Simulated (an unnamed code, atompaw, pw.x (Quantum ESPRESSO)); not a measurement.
From atom to crystal: PAW (atompaw) potential for molybdenum (Mo)

- Element: Mo
- Generator: atompaw 4.2.0.5
- Type: PAW
- Functional: LDA (PW92)
- Relativity: scalar-relativistic
- Frozen core: [Ar] 3d10
- Valence charge: 14
- Reference configuration: 4s2 4p6 4d5 5s1 5p0
- Partial waves: 4s (bound); 5s (bound); 4p (bound); 5p (bound, empty); 4d (bound); 4d channel at 0.5 Ry
- Local potential: bessel scheme, radius 1.90 bohr
- Core correction: smooth core density matched at 2.25 bohr
- Augmentation charge: besselshape compensation charge, radius 1.90 bohr; PAW radius 2.45 bohr; waves and projectors: bloechl

Crystal test: bcc Mo in pw.x 7.5, no spin, 15³ k-points, Fermi–Dirac smearing 0.01 Ry, cutoffs 45/450 Ry. The reference is all-electron LAPW (unnamed code) with the same functional, mesh and smearing; V0 and B0 come from Birch–Murnaghan fits to the pressures at five volumes. Errors are pseudo minus all-electron; Δ is the rms difference of the E(V) curves that follow from these fits, minima aligned, over ±6 % about the mean V0. Mesh and smearing are coarse, so the numbers serve the comparison and aren't converged zero-temperature values; the lattice is a test structure that the element need not adopt.

All-electron: a0 = 3.113 Å (V0 = 15.08 Å³/atom), B0 = 291.6 GPa.

**Question.** How far does the potential miss the all-electron equation of state?

**Answer.** mean pressure error (GPa): +2.80; a0 (Å): 3.122; a0 error (%): +0.31; B0 error (%): +0.5; Δ (meV/atom): 9.0.

```csv
V (Å³/atom),P all-electron (GPa),P pseudo (GPa)
14.314,16.92,20.44
14.690,8.05,11.16
15.067,0.24,2.99
15.444,-6.63,-4.19
15.820,-12.67,-10.48
```

**Question.** At the middle volume, how do free energy and pressure move when the wave cutoff is lowered (ecutrho held at 450 Ry)?

**Answer.**

```tsv
cutoff (Ry)	shift of F (meV/atom)	shift of P (GPa)
20	+993.2	-50.66
27	+91.2	-5.82
36	+5.9	-0.40
```

The 8 pw.x runs together took about 66 s on one core of a shared server CPU.
